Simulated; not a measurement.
# Two self-consistent states of CoO, rocksalt type, part 2 of 2

Aim: solve CoO, rocksalt type (a borrowed structure type, volume estimated) from each of its saved states, at one geometry and mesh, and see which is lowest and how they differ.

DFT, PBE, plane waves, PAW.

### 4 State B: the run

input.yaml

```yaml
crystal:
  lattice:
    - [4.37532603, 2.18766302, 2.18766302]
    - [2.18766302, 4.37532603, 2.18766302]
    - [2.18766302, 2.18766302, 4.37532603]
  atoms:
    - { symbol: Co, position: [0.0, 0.0, 0.0], spin: 3.0 }
    - { symbol: Co, position: [0.5, 0.5, 0.5], spin: 3.0 }
    - { symbol: O, position: [0.25, 0.25, 0.25] }
    - { symbol: O, position: [0.75, 0.75, 0.75] }
  symmetry: { detect: false, time_reversal: true }
kpoints:
  mp_grid: { grid: [7, 7, 7], shift: [0.0, 0.0, 0.0] }
  band_path:
    path:
      - [1.125, 1.125, 0.75]
      - [0.0, 0.0, 0.0]
      - [1.0, 1.0, 1.0]
      - [1.0, 1.25, 0.75]
      - [0.5, 1.0, 0.5]
    npoints: 13
magnetization:
  spin_polarized: true
scf:
  occupations: { method: fermi_dirac }
  lower_state_search: "off"
  max_iter: 200
hamiltonian:
  pseudopotentials: { kind: paw }
  xc: pbe
basis:
  ecutwfc: 420
  fft_grid_basis: typed
output:
  forces: true
  stress: true
  eigenvalues: true
  bader: true
  populations: true
  elf: true
  write_potential: true
  volumetric_format: npy
  dos:
    e_range: [-12, 8]
    de: 0.05
    projected: { site_lists: { Co: [Co], O: [O] } }
checkpoint:
  read: saved_state
```

Log:

```text
Warning: checkpoint.read: basis.xc_grid differs: saved 1, current 2 (points along each axis for each point of the dense box; where the key is left out runs that use forces, runs that use the stress, dielectric runs by a finite field, finite-displacement phonons, runs of phonons.displacement_patterns under a GGA or a meta-GGA, phonons by method: dfpt, dielectric runs by the response, runs on support functions, runs on PAW files under a meta-GGA or a hybrid on one, runs at kind: all_electron or under a hybrid on a GGA, runs under a text's formulas of a gradient, and runs on PAW files that evaluate rPW86 or Becke's exchange or LYP's correlation can take a finer level, which can go by the root key accuracy; a number is taken as typed: the saved number, typed, holds this deck to the state's level, where the deck is accepted there); the SCF iterates at this deck's level from the saved density; a trajectory continued from that state goes on on another energy surface; basis.xc_grid: 1, typed and accepted, keeps it on the saved one
Warning: RAYON_NUM_THREADS=1 ignored (pool sized by the plan → 1); use --threads N
Engine: dft, x86_64-unknown-linux-gnu
Pseudopotentials: kind: paw
Pseudopotential: Co, paw, valence charge 17, recommended cutoff 420 eV (normal), Co.paw
Pseudopotential: O, paw, valence charge 6, recommended cutoff 420 eV (normal), O.paw
Functional definition: PBE
  parameter kappa = 0.804
  parameter beta = 0.06672455060314922
  exchange = pbe_x(kappa = kappa, mu = beta*pi^2/3)
  correlation = pbe_c(beta = beta)
Crystal: 4 atoms, lattice volume = 41.879 Å³
Basis set: ecut = 420 eV, 821 PW (Γ), exchange–correlation on 72×72×72 points (8 copies of the dense FFT grid, shifted against one another)
Bands: 32, of which v1, the nominal top of the filled ones, is band 23 counted from 1 (22 counted from 0)
Symmetry: 1 space group operations
k-points: 172 of 343 (time reversal used)
Non-local potential: Co, projectors of the file, l = 0: 3, l = 1: 2, l = 2: 3, l = 3: 1
Non-local potential: O, projectors of the file, l = 0: 2, l = 1: 2, l = 2: 1
PAW form: soft (Blöchl's): semilocal exchange-correlation on the pseudo side does not see the compensation charge
PAW one-centre angular grid: Co, 590 points (default); XC on 64 Gauss nodes
PAW one-centre angular grid: O, 110 points (default); XC on 64 Gauss nodes
Initial density: read from a saved state, or passed on in memory by an earlier SCF of this step, an earlier step, the calling program or the single point that the run made first
Starting moments: Σ|m| = 6 μB on 2 of 4 sites; this step starts from the density that it was given
Initial wavefunctions: pseudopotential atomic-orbital guess
Functional: x = pbe(κ = 0.804, μ = 0.2195149727645171), c = pbe(β = 0.06672455060314922)
iter 1 solved again at ethr=1.69e-4 eV; its pass at ethr=3.10e-3 eV (dr2=7.76e-2 eV) is discarded
SCF iter   1: F=—  HF=-11382.275333 eV  |F-HF|=—  |Δ(HF+E_count)|=         —  Δρ=5.04e-2 (↑5.04e-2 ↓4.46e-2)  dr2=7.76e-2  dr2_m=8.18e-1  M=-0.115 μB ∫|m|=5.198 μB  β_m=0.30  ethr=1.69e-4  ⟨swp⟩=1.1  Hψ=52208  notcnv=0
preconditioner: auto → Kerker (q_TF=auto, 2.771 Å⁻¹)  [metal: Δε(μ)=0.000 eV  Ē_g=11.438 eV  σ=0.100 eV  W_gap=0.00  n_scr=16 (ndim 8)  ℏωp=31.4 eV  f_vac=0.003  D(μ)=6.67/eV (n_scr^D=110)]
spin=Collinear: Kerker preconditioning applied to the charge; magnetization (m = ρ↑ − ρ↓) channel mixes plain (no charge-response kernel on spin).
SCF iter   2: F=—  HF=-11382.984037 eV  |F-HF|=—  |Δ(HF+E_count)|=   7.09e-1  Δρ=4.85e-2 (↑4.81e-2 ↓4.85e-2)  dr2=1.27e0  dr2_m=5.84e-1  M=0.477 μB ∫|m|=5.190 μB  β_m=0.30  ethr=1.69e-4  ⟨swp⟩=2.0  Hψ=19038  notcnv=0
SCF iter   3: F=—  HF=-11383.469197 eV  |F-HF|=—  |Δ(HF+E_count)|=   4.85e-1  Δρ=2.54e-2 (↑2.54e-2 ↓2.40e-2)  dr2=1.38e-1  dr2_m=1.89e-1  M=0.186 μB ∫|m|=5.184 μB  β_m=0.30  ethr=1.69e-4  ⟨swp⟩=2.0  Hψ=19317  notcnv=0  defer=135
SCF iter   4: F=—  HF=-11383.796988 eV  |F-HF|=—  |Δ(HF+E_count)|=   3.28e-1  Δρ=3.43e-2 (↑3.43e-2 ↓3.32e-2)  dr2=5.98e-1  dr2_m=2.97e-1  M=-0.295 μB ∫|m|=5.176 μB  β_m=0.30  ethr=1.69e-4  ⟨swp⟩=2.0  Hψ=19914  notcnv=0  defer=496
SCF iter   5: F=—  HF=-11384.033651 eV  |F-HF|=—  |Δ(HF+E_count)|=   2.37e-1  Δρ=1.24e-2 (↑1.24e-2 ↓1.15e-2)  dr2=1.65e-2  dr2_m=5.11e-2  M=-0.048 μB ∫|m|=5.179 μB  β_m=0.30  ethr=1.69e-4  ⟨swp⟩=2.7  Hψ=16631  notcnv=0  defer=496
SCF iter   6: F=—  HF=-11384.188479 eV  |F-HF|=—  |Δ(HF+E_count)|=   1.55e-1  Δρ=8.07e-3 (↑8.07e-3 ↓7.67e-3)  dr2=2.53e-3  dr2_m=2.32e-2  M=-0.019 μB ∫|m|=5.181 μB  β_m=0.30  ethr=3.59e-5  ⟨swp⟩=2.0  Hψ=18509  notcnv=0  defer=514
SCF iter   7: F=—  HF=-11384.276138 eV  |F-HF|=—  |Δ(HF+E_count)|=   8.77e-2  Δρ=6.87e-3 (↑6.31e-3 ↓6.87e-3)  dr2=1.18e-2  dr2_m=1.41e-2  M=0.046 μB ∫|m|=5.184 μB  β_m=0.30  ethr=5.50e-6  ⟨swp⟩=2.0  Hψ=18236  notcnv=0  defer=514
SCF iter   8: F=—  HF=-11384.321621 eV  |F-HF|=—  |Δ(HF+E_count)|=   4.55e-2  Δρ=5.31e-3 (↑4.73e-3 ↓5.31e-3)  dr2=1.15e-2  dr2_m=7.20e-3  M=0.050 μB ∫|m|=5.184 μB  β_m=0.30  ethr=5.50e-6  ⟨swp⟩=2.0  Hψ=17590  notcnv=0  defer=514
SCF iter   9: F=—  HF=-11384.344998 eV  |F-HF|=—  |Δ(HF+E_count)|=   2.34e-2  Δρ=3.06e-3 (↑2.79e-3 ↓3.06e-3)  dr2=2.26e-3  dr2_m=2.83e-3  M=0.027 μB ∫|m|=5.184 μB  β_m=0.30  ethr=5.50e-6  ⟨swp⟩=2.1  Hψ=14778  notcnv=0  defer=514
SCF iter  10: F=—  HF=-11384.356971 eV  |F-HF|=—  |Δ(HF+E_count)|=   1.20e-2  Δρ=2.28e-3 (↑2.04e-3 ↓2.28e-3)  dr2=1.92e-3  dr2_m=1.40e-3  M=0.026 μB ∫|m|=5.184 μB  β_m=0.30  ethr=4.91e-6  ⟨swp⟩=1.8  Hψ=10910  notcnv=0  defer=514
Mixer restart at iter 10: flushing history
spin-set hold released at iteration 10 (site moments contracting): the magnetisation degrees of freedom join the quasi-Newton model from the next iteration; the mixer history was flushed
SCF iter  11: F=—  HF=-11384.363695 eV  |F-HF|=—  |Δ(HF+E_count)|=   6.72e-3  Δρ=7.41e-3 (↑7.41e-3 ↓7.11e-3)  dr2=4.12e-2  dr2_m=1.09e-2  M=-0.080 μB ∫|m|=5.185 μB  β_m=0.09  ethr=4.17e-6  ⟨swp⟩=2.6  Hψ=15025  notcnv=0  defer=514  recentre
SCF iter  12: F=—  HF=-11384.359520 eV  |F-HF|=—  |Δ(HF+E_count)|=   4.17e-3  Δρ=2.11e-3 (↑1.87e-3 ↓2.11e-3)  dr2=1.96e-3  dr2_m=1.12e-3  M=0.025 μB ∫|m|=5.185 μB  β_m=0.01  ethr=4.17e-6  ⟨swp⟩=2.5  Hψ=14688  notcnv=0  defer=514
SCF iter  13: F=—  HF=-11384.361140 eV  |F-HF|=—  |Δ(HF+E_count)|=   1.62e-3  Δρ=1.67e-3 (↑1.67e-3 ↓1.64e-3)  dr2=3.98e-5  dr2_m=1.04e-3  M=0.009 μB ∫|m|=5.185 μB  β_m=0.04  ethr=4.17e-6  ⟨swp⟩=1.0  Hψ=12226  notcnv=0  defer=514
SCF iter  14: F=—  HF=-11384.363606 eV  |F-HF|=—  |Δ(HF+E_count)|=   2.47e-3  Δρ=1.41e-3 (↑1.41e-3 ↓1.38e-3)  dr2=1.42e-5  dr2_m=7.43e-4  M=0.007 μB ∫|m|=5.185 μB  β_m=0.19  ethr=8.65e-8  ⟨swp⟩=2.0  Hψ=15752  notcnv=0  defer=514
SCF iter  15: F=—  HF=-11384.368952 eV  |F-HF|=—  |Δ(HF+E_count)|=   5.35e-3  Δρ=3.91e-4 (↑3.70e-4 ↓3.91e-4)  dr2=8.24e-6  dr2_m=5.44e-5  M=0.002 μB ∫|m|=5.185 μB  β_m=0.33  ethr=3.09e-8  ⟨swp⟩=2.0  Hψ=19285  notcnv=0  defer=514
SCF iter  16: F=—  HF=-11384.388971 eV  |F-HF|=—  |Δ(HF+E_count)|=   2.00e-2  Δρ=2.99e-4 (↑2.99e-4 ↓1.52e-4)  dr2=4.97e-5  dr2_m=1.19e-5  M=-0.001 μB ∫|m|=5.185 μB  β_m=0.33  ethr=1.79e-8  ⟨swp⟩=2.6  Hψ=20887  notcnv=0  defer=514
SCF iter  17: F=—  HF=-11384.388972 eV  |F-HF|=—  |Δ(HF+E_count)|=   1.25e-6  Δρ=3.21e-4 (↑3.21e-4 ↓2.31e-4)  dr2=7.35e-5  dr2_m=1.70e-5  M=-0.002 μB ∫|m|=5.185 μB  β_m=0.67  ethr=1.79e-8  ⟨swp⟩=1.0  Hψ=10660  notcnv=0  defer=514
SCF iter  18: F=—  HF=-11384.388976 eV  |F-HF|=—  |Δ(HF+E_count)|=   4.35e-6  Δρ=1.53e-4 (↑1.53e-4 ↓1.33e-4)  dr2=1.57e-5  dr2_m=4.04e-6  M=0.002 μB ∫|m|=5.186 μB  β_m=0.83  ethr=1.79e-8  ⟨swp⟩=2.0  Hψ=17459  notcnv=0  defer=514
SCF iter  19: F=—  HF=-11384.388977 eV  |F-HF|=—  |Δ(HF+E_count)|=   1.15e-6  Δρ=1.22e-4 (↑1.22e-4 ↓4.42e-5)  dr2=6.35e-6  dr2_m=1.29e-6  M=0.002 μB ∫|m|=5.185 μB  β_m=0.92  ethr=1.79e-8  ⟨swp⟩=2.2  Hψ=13334  notcnv=0  defer=514
SCF iter  20: F=—  HF=-11384.388978 eV  |F-HF|=—  |Δ(HF+E_count)|=   5.97e-7  Δρ=1.32e-4 (↑1.25e-4 ↓1.32e-4)  dr2=1.50e-5  dr2_m=2.82e-6  M=0.002 μB ∫|m|=5.185 μB  β_m=0.70  ethr=1.38e-8  ⟨swp⟩=2.6  Hψ=13844  notcnv=0  defer=514
SCF iter  21: F=—  HF=-11384.388979 eV  |F-HF|=—  |Δ(HF+E_count)|=   1.04e-6  Δρ=5.14e-5 (↑5.14e-5 ↓2.95e-5)  dr2=1.51e-6  dr2_m=2.62e-7  M=0.000 μB ∫|m|=5.185 μB  β_m=0.96  ethr=1.38e-8  ⟨swp⟩=2.1  Hψ=17393  notcnv=0  defer=514
SCF iter  22: F=—  HF=-11384.388980 eV  |F-HF|=—  |Δ(HF+E_count)|=   8.70e-7  Δρ=1.41e-4 (↑1.41e-4 ↓1.23e-4)  dr2=1.71e-5  dr2_m=3.03e-6  M=0.002 μB ∫|m|=5.185 μB  β_m=0.39  ethr=3.29e-9  ⟨swp⟩=2.0  Hψ=14946  notcnv=0  defer=514  recentre
SCF iter  23: F=—  HF=-11384.388980 eV  |F-HF|=—  |Δ(HF+E_count)|=   1.60e-7  Δρ=7.53e-5 (↑6.95e-5 ↓7.53e-5)  dr2=5.00e-6  dr2_m=8.87e-7  M=0.001 μB ∫|m|=5.185 μB  β_m=0.87  ethr=3.29e-9  ⟨swp⟩=2.0  Hψ=11474  notcnv=0  defer=514
SCF iter  24: F=—  HF=-11384.388980 eV  |F-HF|=—  |Δ(HF+E_count)|=   1.49e-7  Δρ=5.92e-5 (↑5.85e-5 ↓5.92e-5)  dr2=3.43e-6  dr2_m=6.04e-7  M=0.001 μB ∫|m|=5.185 μB  β_m=0.93  ethr=3.29e-9  ⟨swp⟩=1.0  Hψ=10513  notcnv=0  defer=514
SCF iter  25: F=—  HF=-11384.388980 eV  |F-HF|=—  |Δ(HF+E_count)|=   6.94e-8  Δρ=5.34e-5 (↑5.34e-5 ↓4.73e-5)  dr2=2.51e-6  dr2_m=4.33e-7  M=0.001 μB ∫|m|=5.185 μB  β_m=0.56  ethr=3.29e-9  ⟨swp⟩=1.6  Hψ=13327  notcnv=0  defer=514
SCF iter  26: F=—  HF=-11384.388980 eV  |F-HF|=—  |Δ(HF+E_count)|=   3.82e-8  Δρ=1.60e-5 (↑1.14e-5 ↓1.60e-5)  dr2=1.52e-7  dr2_m=3.58e-8  M=-0.000 μB ∫|m|=5.185 μB  β_m=0.78  ethr=3.29e-9  ⟨swp⟩=1.0  Hψ=10497  notcnv=0  defer=514
SCF iter  27: F=—  HF=-11384.388980 eV  |F-HF|=—  |Δ(HF+E_count)|=   1.26e-9  Δρ=1.65e-5 (↑1.65e-5 ↓1.61e-5)  dr2=2.34e-7  dr2_m=4.83e-8  M=-0.000 μB ∫|m|=5.185 μB  β_m=0.89  ethr=2.17e-10  ⟨swp⟩=11.0  Hψ=59658  notcnv=0
SCF iter  28: F=-11384.388980 eV  HF=-11384.388980 eV  |F-HF|=4.18e-8  |Δ(HF+E_count)|=   2.81e-9  Δρ=7.35e-6 (↑7.21e-6 ↓7.35e-6)  dr2=4.73e-8  dr2_m=9.65e-9  M=-0.000 μB ∫|m|=5.185 μB  ethr=2.17e-10  ⟨swp⟩=5.1  Hψ=55764  notcnv=0
WARN: the starting moments were not kept: 1 of 2 ended reversed and 1 kept their direction, counting a site from 0.1 of the cell's largest site moment. The largest reversed, site 1 (counted from 0, in the order of the report's site_moments_mub), started with +3.0 μB and closes at -2.4e0 μB in its sphere. The net magnetisation is 8.3e-5 μB in size, at most 0.1 of the 6 μB that the starting moments add up to as vectors. The SCF closed on another magnetic arrangement than the starting moments describe; that does not show which of the two is lower. This SCF took its magnetisation from a saved state (the deck's checkpoint.read, a session's seed or a resume), or from the single point or search that the run made first, and not from the starting moments. Where the run's atoms have moved since that state, how it is taken is a key of its own (checkpoint.density_extrapolation: follow_atoms, where typed, takes the whole of its magnetisation to them with its atoms, but for some exceptions; the density_extrapolation keyword of a session's seed is the same key). To be rid of a resumed run's state, run its deck in a fresh run directory. To be rid of the state of a single point that the run made first, give starting moments in the input or, where a deck that gives them still makes one, type scf.lower_state_search: off. To try another start, run it without that state.
SCF 1 converged in 28 iterations: F = -11384.388980 eV  dr2 = 4.73e-8
NSCF: frozen V_eff on 53 k-points
SCF converged after 28 iterations
Magnetization: -0.0001 μB (23.0000 up, 23.0000 down)
Absolute magnetization: 5.1859 μB (∫|ρ↑−ρ↓|, with the PAW one-centre terms)
Spin contamination: 2.3773 ħ² per cell (⟨S²⟩ above its minimum at these occupations)
Per-site moments (μB) at R_I (Å): [(2.417813948906118, 0.90241099265625), (-2.4178900799466105, 0.90241099265625), (9.303115098145305e-7, 0.90241099265625), (9.305552427487711e-7, 0.90241099265625)]
Free energy (F): -11384.388980 eV
Harris-Foulkes:  -11384.388980 eV  (|F-HF|=4.18e-8)
Internal energy: -11384.178042 eV  (E = F + TS)
E sigma→0 (E₀):  -11384.283511 eV
Entropy (-TS):   -0.210938 eV (-52.734 meV/atom)
Fermi energy:    12.364757 eV
--- Per-component energies (eV) ---
  E_band       = -669.890834
  E_kinetic    = 1229.171830
  E_local      = -7109.803037  (includes V_loc(G=0)·N_el)
  E_nonlocal   = 1028.457284
  E_hartree    = 2912.547913
  E_xc         = -455.310106
  E_vxc        = -584.910445  (∫ρ·V_xc dr)
  E_paw        = -3353.610275  (= ΣΔE_a)
  E_vpaw       = -1057.907321  (= ΣTr[D̂ρ^β])
  E_aug_tail   = 0.004782  (compensation charges beyond the density's cutoff)
  E_ewald      = -5635.636433
  E_smearing   = -0.210938  (= −TS)
  E_closure    = -0.000000  (closes the sum)
  Σ components = -11384.388980   (vs F -11384.388980, Δ=0.00e0)
--- Forces (eV/Å), atoms counted from 1 ---
  atom   1  Co     0.00000003     0.00000002     0.00000001
  atom   2  Co    -0.00000001    -0.00000002    -0.00000002
  atom   3  O     -0.00005482    -0.00005384    -0.00005441
  atom   4  O      0.00005482     0.00005384     0.00005441
  max |Σ_I F_I| component: 1.25e-8 eV/Å
--- Stress (GPa, compression-positive) ---
      -15.160854       2.204830       2.204837
        2.204825     -15.160853       2.204828
        2.204840       2.204836     -15.160860
  P = ⅓ Tr σ = -15.1609 GPa (-151.609 kbar)
--- Band table (eV; the first three rows and the last of 344) ---
  k-point 0 ↑: bands = ["-84.3168", "-81.3593", "-47.7265", "-47.5240", "-47.5240", "-44.7542", "-44.6707", "-44.6707", "-7.0516", "-5.9972", "5.0735", "7.3102", "7.3102", "9.6640", "9.6680", "9.6680", "9.7584", "9.8960", "9.8960", "10.5526", "10.5526", "11.8817", "11.8817", "12.2600", "13.1230", "14.1245", "14.1245", "17.3002", "21.2411", "25.4160", "25.4160", "28.7800"]
  k-point 1 ↑: bands = ["-84.3165", "-81.3589", "-47.7260", "-47.5277", "-47.5249", "-44.7536", "-44.6750", "-44.6717", "-6.8891", "-5.9718", "5.3856", "7.2070", "7.3608", "8.2311", "9.0602", "9.0694", "9.7757", "10.1493", "10.2755", "10.6897", "10.9942", "11.8712", "11.9961", "12.2793", "13.6504", "14.0502", "14.4487", "18.3668", "21.0434", "24.0172", "25.8020", "26.4754"]
  k-point 2 ↑: bands = ["-84.3159", "-81.3582", "-47.7248", "-47.5360", "-47.5270", "-44.7523", "-44.6848", "-44.6742", "-6.4942", "-5.9153", "6.0871", "6.6787", "6.9365", "7.4513", "8.2046", "8.5051", "9.6988", "10.3339", "10.3640", "10.9618", "11.0418", "11.7300", "12.2426", "12.4447", "13.5425", "13.9126", "16.5776", "20.2482", "20.5997", "22.1865", "23.9914", "25.7306"]
  k-point 171 ↓: bands = ["-84.3154", "-81.3578", "-47.7238", "-47.5426", "-47.5287", "-44.7513", "-44.6927", "-44.6763", "-6.0781", "-5.9353", "5.7382", "6.1269", "7.1176", "7.4214", "7.9115", "8.3551", "9.5173", "10.2943", "10.5098", "10.9197", "11.1747", "11.6613", "12.3736", "12.6072", "13.7016", "13.9476", "18.4078", "19.3462", "20.7634", "22.0898", "23.0919", "23.5587"]
--- Löwdin populations: 4 sites ---
  site symbol       q [e]    m [muB]
     0     Co     15.9205     2.4551
     1     Co     15.9204    -2.4551
     2      O      6.9601     0.0000
     3      O      6.9601     0.0000
  spilling = 0.005193 (of n_electrons = 46.000000)
--- Bader charges: 4 sites ---
  site symbol  charge [e]  shift [e]    m [muB]
     0     Co      1.2119     0.0042     2.4857
     1     Co      1.2119     0.0042    -2.4857
     2      O     -1.2119     0.0042     0.0000
     3      O     -1.2119     0.0042     0.0000
  estimated error of the sums over rays = 3.4e-4 e
```

It took 1.9 min on 1 thread of an x86-64 CPU, shared host; peak memory 0.7 GiB.

### 5 State B: levels and charges

States per cell by energy window, from dos.tsv and pdos.tsv (tetrahedra; eV from the Fermi level):

```csv
from,to,total,up,down,Co d,O p
-8.0,-7.0,0.06,0.03,0.03,0.01,0.04
-7.0,-6.0,2.65,1.33,1.33,0.40,1.81
-6.0,-5.0,2.99,1.49,1.49,0.79,1.99
-5.0,-4.0,5.07,2.54,2.54,1.66,3.29
-4.0,-3.0,1.22,0.61,0.61,0.30,0.90
-3.0,-2.0,4.30,2.15,2.15,3.84,0.40
-2.0,-1.0,5.70,2.85,2.85,4.14,1.40
-1.0,0.0,3.93,1.97,1.97,3.56,0.32
0.0,1.0,2.11,1.05,1.05,1.96,0.13
1.0,2.0,3.99,1.99,1.99,3.10,0.69
2.0,3.0,0.13,0.07,0.07,0.01,0.03
3.0,4.0,0.23,0.12,0.12,0.01,0.06
4.0,5.0,0.47,0.23,0.23,0.02,0.11
```

Gathered by element (positive charge: electrons given up): Löwdin charges also hold the electrons that the projection spills.

```csv
element,atoms,Bader charge (e),Bader volume (Å³),Löwdin charge (e),"Bader moment, size (μB)"
Co,2,+1.21,9.8,+1.08,2.49
O,2,-1.21,11.2,-0.96,0.00
```

The Löwdin projection spills 0.5 % of the electrons and depends on the orbitals chosen; where it disagrees with Bader's partition, neither is an observable.

The main site moments: Co1 up, Co2 down.

### 6 The states side by side

The summary covers parts 1 to 2.

```csv
state,free energy (meV/atom),largest site moment (μB),size of the net moment (μB/cell),gap (eV),pressure (GPa),largest force (eV/Å),SCF cycles
A,377.5,–,–,metal,-26.6,0.00,6
B,0.0,2.42,0.00,metal,-15.2,0.00,28
```

**Reading.** State B wins by 377.5 meV per atom over A. At the same volume their pressures differ by 11.4 GPa, the state with the larger moments having the higher pressure, so it wants the larger volume. Not all runs allow spin: where it is off, the gap in energy is mostly the cost of forbidding moments, not two ends of one search.

Caveats: a 3d oxide or halide that comes out metallic without a U or exact exchange, which may be an insulator in nature; the k mesh is coarse for a cell without a gap.
